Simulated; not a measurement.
**Relaxing Al₃Os₂**

Theory: DFT PBE, scalar-relativistic, plane waves, PAW. Cutoff 420 eV, Γ-centred k mesh, Gaussian smearing, no spin polarisation in the final step.

The start puts Al₃Os₂ on the A-type sesquioxide structure type (P-3m1, No. 164), with Os in place of La, Al in place of O, at a guessed volume.

```yaml
crystal:
  lattice:
    - [3.68867, 0.00000, 0.00000]
    - [-1.84434, 3.19449, 0.00000]
    - [0.00000, 0.00000, 5.73898]
  atoms:
    - { symbol: Al, position: [0.00000, 0.00000, 0.00000] }
    - { symbol: Al, position: [0.33333, 0.66667, 0.64500] }
    - { symbol: Al, position: [0.66667, 0.33333, 0.35500] }
    - { symbol: Os, position: [0.33333, 0.66667, 0.24500] }
    - { symbol: Os, position: [0.66667, 0.33333, 0.75500] }
```

Cell and atoms relax at zero pressure; the relaxation can't lower the symmetry of the start. After a coarse first stage the cell is made exact in the group found at 0.06 Å.

Formation energies are uncorrected and refer to the elements' standard structures at the same level.

Task: Which crystal results?

Result: It keeps P-3m1 (No. 164), but not the shape of the type it started on. Conventional cell: a = 4.244 Å, c = 5.133 Å. Al on Wyckoff site a (1 atom of the primitive cell) has 6 Os at 2.55 Å and 6 Al at 3.10 Å; around Al on Wyckoff site d (2 atoms of the primitive cell) lie 5 Os at 2.52–2.72 Å, 3 Al at 2.80 Å and 3 Al at 3.10 Å; Os has 8 Al at 2.52–2.72 Å and 3 Os at 2.84 Å.

Space group P-3m1 (No. 164). a = 4.244 Å, b = 4.244 Å, c = 5.133 Å, α = 90.00°, β = 90.00°, γ = 120.00°
```csv
atom,site,symmetry,x,y,z
Al,1a,-3m.,0.0000,0.0000,0.0000
Al,2d,3m.,0.3333,0.6667,0.6315
Os,2d,3m.,0.3333,0.6667,0.1405
```

Task: What are its volume, energy, density and gap?

Result: The volume per atom is 16.01 Å³, the density is 9.57 g/cm³ and the energy over the elements is -0.22 eV/atom. The gap on the 12×12×8 mesh is 0 eV (a metal).

The final run used a 12×12×8 mesh on its 5-atom cell and 0.10 eV smearing. For metals, differences of a few meV/atom aren't resolved. Spin–orbit coupling is left out. A structure relaxed within its symmetry needn't be a true minimum.

Cost: 3 runs of about 2.9 core-minutes in all, on Arm Neoverse N1 (shared hosts).